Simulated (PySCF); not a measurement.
CO, in a box:

```xyz
2
Lattice="10.0000 0.0000 0.0000 0.0000 10.0000 0.0000 0.0000 0.0000 10.0000" Properties=species:S:1:pos:R:3 pbc="T T T"
C     5.4929    4.8659    5.2812
O     4.5331    5.1761    4.7868
```

Base run:

| Quantity | Value |
| --- | --- |
| Program | PySCF 2.14.0 |
| Functional | X3LYP |
| Dispersion | D3(BJ) |
| Potentials or basis | cc-pvdz (all-electron) |
| k mesh | 1 × 1 × 1 |
| Occupations | fixed |
| Spin | no spin polarisation |

Its results: gap between the frontier levels 9.82 eV.

Task: The run is repeated on the same cell with these changes: functional from X3LYP to M06; dispersion from D3(BJ) to D4. What comes out?

Result: Gap between the frontier levels 10.17 eV.

Several settings changed at once, so the effect can't be laid on one alone.

Caveats: this is a molecule in a periodic box at the Γ point, so its band gap is the HOMO-LUMO gap; the basis of atomic orbitals isn't converged, which shifts pressures, moduli and gaps.

Cost: of two timed runs behind this (inputs of 2 atoms), the shorter took 3 s of wall time and the longer 3.3 s, on 2 threads of Intel Xeon at 2.7 GHz. The hosts were shared, so the times are rough.
